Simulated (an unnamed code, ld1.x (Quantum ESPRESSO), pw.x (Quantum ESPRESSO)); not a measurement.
## From atom to crystal: TM potential for lithium

```json
{
 "Element": "Li",
 "Generator": "ld1.x (Quantum ESPRESSO) 7.5",
 "Type": "norm-conserving Troullier–Martins (Kleinman–Bylander form)",
 "Functional": "LDA (PW92)",
 "Relativity": "scalar-relativistic",
 "Frozen core": "[He]",
 "Valence charge": "1",
 "Reference configuration": "2s1 2p0",
 "Partial waves": "2p (bound, empty): rc 4.20 bohr; 3d channel at -0.05 Ry: rc 3.90 bohr; 2s (bound): rc 2.25 bohr",
 "Local potential": "the s channel",
 "Core correction": "a·sin(br)/r model core inside 1.15 bohr"
}
```

Crystal test: fcc Li in pw.x 7.5, no spin, 13³ k-points, Fermi–Dirac smearing 0.01 Ry, cutoffs 50/200 Ry. The reference is all-electron LAPW (unnamed code) with the same functional, mesh and smearing; V0 and B0 come from Birch–Murnaghan fits to the pressures at five volumes. Errors are pseudo minus all-electron; Δ is the rms difference of the E(V) curves that follow from these fits, minima aligned, over ±6 % about the mean V0. Mesh and smearing are coarse, so the numbers serve the comparison and aren't converged zero-temperature values; the lattice is a test structure that the element need not adopt.

All-electron: a0 = 4.237 Å (V0 = 19.01 Å³/atom), B0 = 14.9 GPa.

**Question.** How far does the potential miss the all-electron equation of state?

**Answer.** mean pressure error (GPa): -0.61; a0 (Å): 4.173; a0 error (%): -1.50; B0 error (%): -3.5; Δ (meV/atom): 2.7. The largest radius (4.20 bohr) exceeds half the bond length (2.83 bohr), so the spheres overlap, which is one possible source of error among others. This is a poor potential for the solid.

```tsv
V (Å³/atom)	P all-electron (GPa)	P pseudo (GPa)
18.111	0.78	0.05
18.587	0.35	-0.32
19.064	-0.04	-0.64
19.541	-0.39	-0.93
20.017	-0.70	-1.20
```

**Question.** At the middle volume, how do free energy and pressure move when the wave cutoff is lowered (ecutrho kept at four times it)?

**Answer.**

```csv
cutoff (Ry),shift of F (meV/atom),shift of P (GPa)
22,+0.2,+0.00
30,+0.1,-0.00
40,+0.0,-0.00
```

The run at the middle volume (84 k-points, 4 iterations) took about 3.1 s on one core of a shared host (Neoverse-V1, 32 threads, 247 GiB, load 26).
